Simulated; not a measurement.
# A series in volume ratio on NbAs

Results calculated with an electronic-structure code, not measured. Plane-wave density functional theory, PAW datasets, Gaussian smearing 0.05 eV: equation of state, the given cell scaled in volume with shape and atoms relaxed at each volume.

The cell before it is scaled or strained (space group Fm-3m, No. 225):
```
NbAs
1.0
      0.0000     2.6052     2.6052
      2.6052     0.0000     2.6052
      2.6052     2.6052     0.0000
Nb As
1 1
Direct
  0.50000 0.50000 0.50000
  0.00000 0.00000 0.00000
```

Settings of every row: paw set soft_2; functional PBEsol; spin treatment none; moment partition spheres; spin axis none; wave cutoff 420 eV; k mesh 10x10x10; symmetry use detected.

Atom hubbard u: 0 on all atoms.

Limits: the cell comes from a prototype or a list of computed structures and needn't be the stable phase.

```csv
row,volume ratio,V (Å³/atom),energy above given cell (meV per atom),pressure (GPa)
1,0.96,16.974,15.13,7.119
2,0.98,17.328,3.64,3.367
3,1,17.681,0,0
4,1.02,18.035,?,?
5,1.04,18.389,13.14,-5.732
```

Question: what energy above given cell and pressure should row 4 give?

Worked fit of energy above given cell. Take u = (V_r/V)^(2/3) − 1 with V_r = 17.505 Å³ an atom, which is twice the finite (Eulerian) strain; such expansions in the strain, on which the Birch-Murnaghan equation of state is built, carry the rest volume and the bulk modulus. The shown rows have u = 0.02075, 0.0068, -0.00665, -0.03231. Least squares give energy above given cell = 0.893 + 269.4 × u + 20070.7 × u² meV per atom; a straight line predicts inner rows, each left out in turn, worse (root mean square 8.8 against 0.027 meV per atom). The rows lie off it by 0.01, -0.01, 0.01, 0.00. Its lowest point lies at u = -0.0067, or V = 17.68 Å³ an atom, and the curvature there gives the bulk modulus with shape and atoms relaxed, B = (4/9)(1 + u)² E″(u)/V = 159 GPa. The withheld row has u = -0.01969, so the fit gives 0.893 + 269.4 × (-0.01969) + 20070.7 × (-0.01969)² = 3.37 meV per atom.

The calculation gave 3.41 meV per atom. The fit lies 0.04 meV per atom (1.2 % of the value, 0.26 % of the column's range) below it; its largest miss of a shown row is 0.01 meV per atom.

Worked fit of pressure. Take u = (V_r/V)^(2/3) − 1 with V_r = 17.505 Å³ an atom, which is twice the finite (Eulerian) strain; such expansions in the strain, on which the Birch-Murnaghan equation of state is built, carry the rest volume and the bulk modulus. The shown rows have u = 0.02075, 0.0068, -0.00665, -0.03231. Least squares give pressure = 1.6336 + 250.134 × u + 685.97 × u² GPa; a straight line predicts inner rows, each left out in turn, worse (root mean square 0.3 against 0.0015 GPa). The rows lie off it by 0.000, 0.001, -0.001, 0.000. The pressure vanishes at u = -0.0067, or V = 17.68 Å³ an atom, and there the bulk modulus with shape and atoms relaxed is B = −V dP/dV = (2/3)(1 + u) dP/du = 160 GPa. The withheld row has u = -0.01969, so the fit gives 1.6336 + 250.134 × (-0.01969) + 685.97 × (-0.01969)² = -3.026 GPa.

The calculation gave -3.021 GPa. The fit lies 0.005 GPa (0.039 % of the column's range) below it; its largest miss of a shown row is 0.001 GPa.

Timing: 5 of the runs behind this (PBEsol single point; inputs of 2 atoms) took 1.3 to 4.4 s of wall time each (median 1.4 s), on 4 threads (processor not recorded). The program was a development build.
